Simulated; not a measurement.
The calculation used DFT PBE, scalar-relativistic, plane waves, PAW. Settings: cutoff 420 eV, Γ-centred meshes spaced at most about 0.3 Å⁻¹, and about 0.25 Å⁻¹ or finer for metals (2π included), Gaussian smearing. No spin polarisation.

These are static total energies at zero pressure.

Two forms of Bi2Te5 were relaxed alike.

A.

```
CELL_PARAMETERS angstrom
2.33444 1.34779 12.66089
-2.33444 1.34779 12.66089
0.00000 -2.69557 12.66089
ATOMIC_POSITIONS crystal
Bi 0.28367 0.28367 0.28367
Bi 0.71633 0.71633 0.71633
Te 0.57334 0.57334 0.57334
Te 0.42666 0.42666 0.42666
Te 0.00000 0.00000 0.00000
Te 0.14766 0.14766 0.14766
Te 0.85234 0.85234 0.85234
```

B.

```
CELL_PARAMETERS angstrom
-4.08068 4.08068 4.06768
4.08068 -4.08068 4.06768
4.08068 4.08068 -4.06768
ATOMIC_POSITIONS crystal
Bi 0.25000 0.75000 0.50000
Bi 0.75000 0.25000 0.50000
Te 0.69273 0.20966 0.90240
Te 0.30727 0.79034 0.09760
Te 0.79034 0.69273 0.48307
Te 0.20966 0.30727 0.51693
Te 0.00000 0.00000 0.00000
```

**Question.** Which would you expect to be lower, and how large is the difference?

**Answer.** A is lower, by 63 meV/atom. A has space group R-3m (No. 166), 34.1 Å³/atom and no gap on its mesh; B has space group I4/m (No. 87), 38.7 Å³/atom and no gap. Counting Te atoms around Bi (those within 1.25 times the shortest such distance or 1.15 times the sum of covalent radii), A has Bi 6 and B has Bi 4. B holds Te–Te units of three or more atoms (shortest 3.04 Å); in A the shortest Te–Te distance is 3.06 Å, near bonding range too. The denser one is the lower, and pressure would at first widen the difference. Both come from invented guesses.

These runs have no spin–orbit coupling, which can matter for Bi and Te. Cells relaxed within their symmetry can be saddle points.
